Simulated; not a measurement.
All cells below were computed with r2SCAN (plane-wave PAW, no spin polarisation, atoms fixed as given).

**Question.** Which of them gave these results: no gap, pressure 5.9 GPa, largest force 0.86 eV/Å, largest positive Bader charge +2.34 e?
A.
SrCuC2O6 (500 eV, 6×6×6 mesh on the cell that ran, as a rule the primitive one, cold 0.1271 eV)
Space group R-3:H (No. 148). a = 4.821 Å, b = 4.821 Å, c = 16.043 Å, α = 90.00°, β = 90.00°, γ = 120.00°
| atom | site | symmetry | x | y | z |
| --- | --- | --- | --- | --- | --- |
| Sr | 3a | -3. | 0.0000 | 0.0000 | 0.0000 |
| Cu | 3b | -3. | 0.3333 | 0.6667 | 0.1667 |
| C | 6c | 3. | 0.0000 | 0.0000 | 0.2423 |
| O | 18f | 1 | 0.7171 | 0.7521 | 0.2440 |
B.
Na2Cd2O (500 eV, 6×6×6 mesh on the cell that ran, as a rule the primitive one, fermi-dirac 0.0587 eV)
```cif
data_structure
_symmetry_space_group_name_H-M 'Ibam'
_symmetry_Int_Tables_number 72
_cell_length_a 6.3767
_cell_length_b 11.1450
_cell_length_c 5.5702
_cell_angle_alpha 90.000
_cell_angle_beta 90.000
_cell_angle_gamma 90.000
_cell_volume 395.86
loop_
_atom_site_label
_atom_site_type_symbol
_atom_site_symmetry_multiplicity
_atom_site_Wyckoff_symbol
_atom_site_fract_x
_atom_site_fract_y
_atom_site_fract_z
_atom_site_occupancy
Cd1 Cd 8 j 0.64836 0.34922 0.00000 1
Na1 Na 8 j 0.67227 0.09013 0.00000 1
O1 O 4 b 0.50000 0.00000 0.75000 1
```
C.
BaSnPH (500 eV, 8×8×6 mesh on the cell that ran, as a rule the primitive one, fermi-dirac 0.0492 eV)
```
Ba P H Sn
1.0
     4.62122    0.00000    0.00000
    -2.31061    4.00210    0.00000
     0.00000    0.00000    5.37031
Ba P H Sn
1 1 1 1
Cartesian
  0.0000 0.0000 0.0000
  2.3108 1.3339 2.9585
  2.3108 1.3339 4.6920
  -0.0002 2.6682 2.3758
```

**Answer.** A. The others gave Na2Cd2O: no gap, 6.0 GPa; BaSnPH: no gap, -0.5 GPa.

Origins: Na2Cd2O, a known structure type with other elements, at an estimated volume; SrCuC2O6, a known structure type with other elements, at an estimated volume; BaSnPH, a known structure type with other elements, at an estimated volume. Caveats for one or more cells: many states at the Fermi level without spin polarisation, so a magnetic state may lie lower; the Fermi level lies in a narrow band between gaps, which spin or distortion may split.

Timing: 3 timed runs behind this (inputs of 4 to 10 atoms) took 1.7 to 3.6 min of wall time each, on one thread (processor not recorded). The program was a development build.
